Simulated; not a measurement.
Theory: DFT PBE, scalar-relativistic, plane waves, PAW. Settings: cutoff 420 eV, Γ-centred meshes spaced at most about 0.3 Å⁻¹, and about 0.25 Å⁻¹ or finer for metals (2π included), Gaussian smearing. No spin polarisation.

Temperature and zero-point effects are left out.

Two relaxed structures of Ti₃W₂:

A.

```xyz
5
Lattice="0.0000 2.2886 11.2927 1.5939 0.0000 11.2927 1.5939 2.2886 0.0000" Properties=species:S:1:pos:R:3 pbc="T T T"
Ti    1.5939    2.2886   11.2927
Ti    1.5939    2.2886   15.7014
Ti    1.5939    2.2886    6.8840
W     1.5939    2.2886   20.3570
W     1.5939    2.2886    2.2283
```

B.

```xyz
5
Lattice="-1.5746 1.5746 8.4313 1.5746 -1.5746 8.4313 1.5746 1.5746 -8.4313" Properties=species:S:1:pos:R:3 pbc="T T T"
Ti    0.0000    0.0000    0.0000
Ti    0.0000    0.0000   10.2486
Ti    0.0000    0.0000    6.6139
W     0.0000    0.0000    3.4469
W     0.0000    0.0000   13.4156
```

**Question.** Which form is favoured at zero pressure, and by what margin per atom?

**Answer.** They are level within the accuracy (4 meV/atom apart, with A the lower in these runs). A has Ti and W ordered on bcc sites, space group Fmmm (No. 69), 16.5 Å³/atom and no gap on its mesh; B has Ti and W ordered on bcc sites, space group I4/mmm (No. 139), 16.7 Å³/atom and no gap. Counting all near atoms (those within 1.25 times the shortest distance at each site; a plus sign parts nearer from farther groups; a slash parts the counts of unlike sites), A has Ti 14/8+6, W 8+6 and B has Ti 13/14, W 8+5. In A, Ti on a site of symmetry mmm is surrounded by 4 W at 2.74 Å, 4 Ti at 2.79 Å, 2 Ti at 3.19 Å and 4 W at 3.19 Å; around Ti on a site of symmetry mm2 lie 2 W at 2.70 Å, 6 Ti at 2.79–2.94 Å, 2 W at 3.16 Å, 2 Ti at 3.19 Å and 2 Ti at 3.37 Å; W has 4 Ti at 2.70–2.74 Å, 4 W at 2.79 Å, 4 Ti at 3.16–3.19 Å and 2 W at 3.19 Å. In B, Ti on a site of symmetry 4/mmm is surrounded by 8 Ti at 2.87 Å, 4 Ti at 3.15 Å and 2 W at 3.45 Å; around Ti on a site of symmetry 4mm lie 4 W at 2.76 Å, 4 Ti at 2.87 Å, 4 Ti at 3.15 Å, 1 W at 3.17 Å and 1 Ti at 3.63 Å; W is surrounded by 4 W at 2.71 Å, 4 Ti at 2.76 Å, 4 W at 3.15 Å, 1 Ti at 3.17 Å and 1 Ti at 3.45 Å. Both come from invented guesses. Shaken at random and relaxed again, A came back. The lowest form computed isn't among them: it has Ti and W ordered on bcc sites, space group R-3m (No. 166), 16.3 Å³/atom and lies 24 meV/atom below the best shown.

For metals, differences of a few meV/atom aren't resolved. Spin–orbit coupling, which can matter for W, is left out. Cells without such a test can be saddle points. Some types were kept out of the candidates beforehand, so the set may lack a known form.
